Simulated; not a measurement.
**Sc started on a Hf site next to H started midway between two neighbours in monoclinic HfO2, 97 atoms, charge −1**

Level of theory: DFT, PBEsol, PAW, plane waves.

Command:

```sh
dft run in.yaml --threads 8 --pin off --max-ram 118750MiB --runs-dir r --events-out ev --progress --plain --backend cuda --devices 0,
```

The input less its lattice and atoms (starting moments on atoms near the defect: 1 μB in all):

```yaml
crystal:
  symmetry: { detect: false }
kpoints:
  mp_grid: { grid: [1, 1, 1], shift: [0.25, 0.25, 0.25] }
hamiltonian:
  xc: pbesol
total_charge: -1
magnetization:
  spin_polarized: true
scf:
  occupations: { method: fermi_dirac, width: 0.01 }
relax:
  f_tol: 0.03
  max_steps: 80
  escape_saddle: false
  adjacent_minimum: "off"
output:
  forces: true
  eigenvalues: true
  populations: true
  charged_corrections: { epsilon: 18 }
```

Start:

```xyz
97
Lattice="10.1920 0.0000 -0.0281 0.0000 10.3531 0.0000 -1.7307 0.0000 10.3983" Properties=species:S:1:pos:R:3 pbc="T T T"
Hf    1.2185    0.2441    1.0615
Hf    0.3881    0.2538    6.2725
Hf    1.2371    5.3829    1.0393
Hf    0.3805    5.4177    6.2737
Hf    6.3176    0.2160    1.0619
Hf    5.4461    0.2302    6.2281
Hf    6.2969    5.3971    1.0422
Hf    3.4561    2.8155    1.5155
Hf    2.5516    2.8329    6.6730
Hf    3.4259    7.9893    1.4939
Hf    2.5371    7.9656    6.7286
Hf    8.5281    2.7987    1.5014
Hf    7.6646    2.8017    6.6966
Hf    8.5428    7.9832    1.4779
Hf    7.6735    7.9973    6.7128
Hf    3.0225    4.9174    4.1014
Hf    2.1332    4.9165    9.3191
Hf    3.0106   10.1447    4.1077
Hf    2.1413   10.1591    9.2906
Hf    8.1037    4.9455    4.0719
Hf    7.2075    4.9679    9.3125
Hf    8.0589   10.1120    4.0769
Hf    7.2316   10.1668    9.2522
Hf    0.8091    2.3500    3.7069
Hf   -0.0447    2.3655    8.9100
Hf    0.7883    7.5401    3.6723
Hf   -0.0663    7.5424    8.8757
Hf    5.9291    2.3566    3.6688
Hf    5.0088    2.3601    8.8607
Hf    5.8725    7.5695    3.6845
Hf    5.0021    7.5283    8.8808
Sc    5.6422    5.1158    6.1733
O     0.0591    1.7338    1.8026
O    -0.8171    1.7210    6.9589
O     0.0452    6.9348    1.7583
O    -0.8031    6.8970    6.9972
O     5.1604    1.7691    1.7657
O     4.2467    1.7793    7.0098
O     5.1991    6.9291    1.7453
O     4.0697    7.2160    7.0618
O     4.6051    4.3211    0.7979
O     3.7458    4.3349    5.9734
O     4.6160    9.5295    0.8170
O     3.7211    9.5138    5.9957
O     9.6901    4.3608    0.8069
O     8.8408    4.3276    5.9788
O     9.6721    9.4839    0.7845
O     8.8202    9.4912    6.0091
O     4.1673    3.4484    3.4105
O     3.3044    3.4442    8.6489
O     4.1718    8.5791    3.4058
O     3.2874    8.5995    8.6265
O     9.2516    3.4188    3.3826
O     8.3593    3.4504    8.5954
O     9.2704    8.5919    3.4153
O     8.3725    8.5924    8.6149
O    -0.3585    0.8814    4.3623
O    -1.2250    0.8364    9.5562
O    -0.3581    6.0398    4.3627
O    -1.2548    6.0099    9.5691
O     4.7155    0.8412    4.3483
O     3.8665    0.8544    9.5728
O     4.6886    6.0365    4.3685
O     3.8433    6.0171    9.5623
O     1.8913    3.9493    2.5178
O     1.0331    3.8910    7.6270
O     1.8417    9.0908    2.4849
O     0.9674    9.1175    7.6967
O     6.9489    3.9348    2.4535
O     6.0877    3.9350    7.6448
O     6.9477    9.0807    2.4676
O     6.0897    9.0854    7.7085
O     2.8096    1.3346    0.0932
O     1.9334    1.3603    5.3338
O     2.7806    6.5339    0.0770
O     1.9270    6.5049    5.2778
O     7.8918    1.3203    0.0551
O     7.0043    1.3245    5.2679
O     7.8925    6.5317    0.0881
O     7.0482    6.4965    5.2924
O     2.3482    1.2707    2.7033
O     1.4724    1.2625    7.9067
O     2.3560    6.4498    2.6790
O     1.5111    6.4327    7.9088
O     7.4553    1.2559    2.6910
O     6.5733    1.2575    7.8901
O     7.4644    6.4090    2.6813
O     6.6063    6.4635    7.9058
O     1.4501    3.8415    5.0757
O     0.5486    3.8211   10.3037
O     1.4375    9.0012    5.1141
O     0.5433    9.0326   10.3089
O     6.5084    3.8069    5.0796
O     5.6345    3.8258   10.2956
O     6.5120    9.0624    5.0924
O     5.6440    9.0094   10.2926
H     4.8857    6.1506    6.5890
```

Steps:

```csv
step,energy less the first (eV),largest force component (eV/Å)
start,0.000,7.267
1,-2.968,3.809
2,-3.686,2.746
3,-4.470,1.826
4,-4.906,3.588
5,-5.310,1.709
6,-5.782,0.653
7,-5.890,1.147
8,-5.961,0.190
9,-5.969,0.037
10,-5.970,0.019
```

End:

```xyz
97
Lattice="10.1920 0.0000 -0.0281 0.0000 10.3531 0.0000 -1.7307 0.0000 10.3983" Properties=species:S:1:pos:R:3 pbc="T T T"
Hf    1.2371    0.2179    1.0932
Hf    0.3510    0.2374    6.2819
Hf    1.2358    5.3862    1.0967
Hf    0.3636    5.3918    6.2877
Hf    6.3276    0.2190    1.0742
Hf    5.4581    0.2098    6.2663
Hf    6.3373    5.3912    1.0584
Hf    3.4368    2.8172    1.5181
Hf    2.5779    2.8128    6.7122
Hf    3.4334    7.9769    1.5251
Hf    2.4388    8.0421    6.7271
Hf    8.5315    2.8073    1.5046
Hf    7.6634    2.7932    6.7058
Hf    8.5363    7.9799    1.4967
Hf    7.6414    7.9487    6.6866
Hf    3.0186    4.9544    4.1542
Hf    2.1370    4.9490    9.3040
Hf    2.9992   10.1242    4.1173
Hf    2.1311   10.1208    9.3177
Hf    8.0931    4.9544    4.1077
Hf    7.2208    4.9391    9.2864
Hf    8.0953   10.1179    4.1084
Hf    7.2352   10.1172    9.2907
Hf    0.8071    2.3657    3.6898
Hf   -0.0554    2.3611    8.8923
Hf    0.8019    7.5284    3.6895
Hf   -0.0872    7.5273    8.9017
Hf    5.9083    2.3531    3.6756
Hf    5.0354    2.3535    8.8702
Hf    5.9253    7.5306    3.6661
Hf    5.0552    7.5564    8.8626
Sc    5.5575    5.2433    6.2734
O     0.0755    1.7456    1.7770
O    -0.7950    1.7490    6.9857
O     0.0771    6.9218    1.7759
O    -0.7989    6.9190    6.9818
O     5.1603    1.7336    1.7698
O     4.2944    1.7219    6.9774
O     5.1561    6.8876    1.7800
O     4.2574    6.9497    6.8505
O     4.6076    4.3278    0.8000
O     3.7412    4.3039    6.0139
O     4.6060    9.4876    0.8105
O     3.7100    9.4939    6.0103
O     9.6858    4.3352    0.8137
O     8.8242    4.3302    6.0181
O     9.6868    9.5152    0.8128
O     8.8119    9.5009    6.0114
O     4.2035    3.4758    3.4010
O     3.3002    3.4160    8.6275
O     4.1890    8.6308    3.3995
O     3.2866    8.5925    8.5920
O     9.2616    3.4183    3.4096
O     8.4106    3.4199    8.6187
O     9.2586    8.5916    3.4073
O     8.3655    8.5738    8.6170
O    -0.3666    0.8383    4.3764
O    -1.2199    0.8229    9.5748
O    -0.3536    5.9993    4.3748
O    -1.2343    5.9977    9.5829
O     4.7247    0.8511    4.3708
O     3.8663    0.8236    9.5686
O     4.6706    6.1466    4.4713
O     3.8730    6.0233    9.5229
O     1.8736    3.9184    2.5035
O     1.0016    3.9216    7.7011
O     1.8661    9.0968    2.5028
O     0.9314    9.1132    7.7231
O     6.9633    3.9255    2.4762
O     6.1203    3.8600    7.7133
O     6.9714    9.0966    2.4699
O     6.0668    9.0779    7.6720
O     2.8047    1.3284    0.1133
O     1.9404    1.3384    5.2988
O     2.7955    6.4998    0.1127
O     1.9308    6.5290    5.3135
O     7.8952    1.3259    0.0938
O     7.0417    1.3121    5.2898
O     7.8922    6.5112    0.0850
O     7.0708    6.4985    5.2601
O     2.3808    1.2534    2.7023
O     1.4974    1.2411    7.9136
O     2.3761    6.4247    2.7111
O     1.4934    6.4329    7.9110
O     7.4692    1.2480    2.6900
O     6.5999    1.2192    7.8918
O     7.4790    6.4199    2.6683
O     6.5657    6.4125    7.8932
O     1.4285    3.8453    5.0951
O     0.5662    3.8362   10.3054
O     1.3932    9.0279    5.0969
O     0.5588    9.0074   10.3111
O     6.5530    3.8034    5.0739
O     5.6573    3.8350   10.2864
O     6.5128    9.0019    5.0743
O     5.6552    9.0025   10.2727
H     4.3969    6.9750    5.8414
```

Self-consistency was reached.

Time: 37 s of wall time on one NVIDIA GB300 with 8 processor threads, on a host shared with other runs; peak host memory 2.5 GiB.

Question: How much energy did the relaxation gain, and which atom moved most?

Answer: 5.97 eV in 10 steps, from a start with small random displacements (neighbours that lie too close to an added atom are first pushed off); atom 97 (H) moved 1.22 Å, the median atom 0.04 Å (drift of the whole cell removed).

The moment started at 1 μB and ended at 0.9 μB; no other spin state is shown. The one k point has no symmetry partners, which can distort the end along one axis.
